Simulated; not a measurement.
# Will it converge? YGe2Pd2

YGe2Pd2 is taken as a generated cell with substituted elements and displaced atoms (not relaxed), 5 atoms in the cell.

```
Y Pd Ge
1.0
    -0.00570    4.19200    0.00015
     4.36511   -0.00570   -0.04688
     2.23563    2.09298   -4.89501
Y Pd Ge
1 2 2
Direct
  0.94532 0.93486 0.01367
  0.74182 0.25041 0.51483
  0.31503 0.77858 0.45551
  0.32387 0.45596 0.28639
  0.57515 0.72356 0.75801
```

Numbers behind element symbols give the atom's place in this list.

Theory: DFT, PBE, PAW, plane waves, scalar-relativistic.

- Plane-wave cutoff: 420 eV
- k-point mesh: 6×6×5 (Γ-centred)
- Occupations: Fermi–Dirac smearing, 0.05 eV
- Valence electrons: 75
- Spin: off

The starting density is a sum of atomic densities corrected by a trained network, so it is already close to self-consistency.

Default run: converged in 8 iterations, with no gap on the k-mesh. The search for lower states is off, and runs that name a mixer don't switch to direct minimisation.

Q: Outcome with Anderson, β 0.8, history 8, no preconditioner (limit 80 iterations)?

A: Converged in 8 iterations: the same free energy.

Q: Outcome with Methfessel–Paxton smearing, width 0.05 eV (limit 80 iterations)?

A: Converged in 8 iterations: free energy shifted by +1.6 meV/atom, zero-width estimate unchanged, forces change by up to 0.017 eV/Å.

Q: Change to Fermi–Dirac width 0.0005 eV, no switch to direct minimisation (limit 80 iterations). Does it converge, and to what?

A: Converged in 6 iterations: free energy shifted by +1.7 meV/atom, zero-width estimate unchanged, forces change by up to 0.023 eV/Å.

Q: Rank these settings by the iterations they needed, fewest first.
A. linear mixing, β 0.7, Kerker
B. Broyden, β 0.7, preconditioner Kerker
C. Anderson, β 0.8, history 8, no preconditioner

A: B (7), C (8), A (12).

Command:
```sh
dft run input.yaml --threads 2 --pin off --max-ram 5120MiB --backend cpu --events-out ev --progress --plain --runs-dir out
```

Machine: 2 threads of Arm Neoverse V1, with other jobs on the host.

Q: Estimate the wall time and peak memory of the default run on this machine.

A: 19 s, 0.51 GiB (8 iterations, 92 k-points after symmetry).
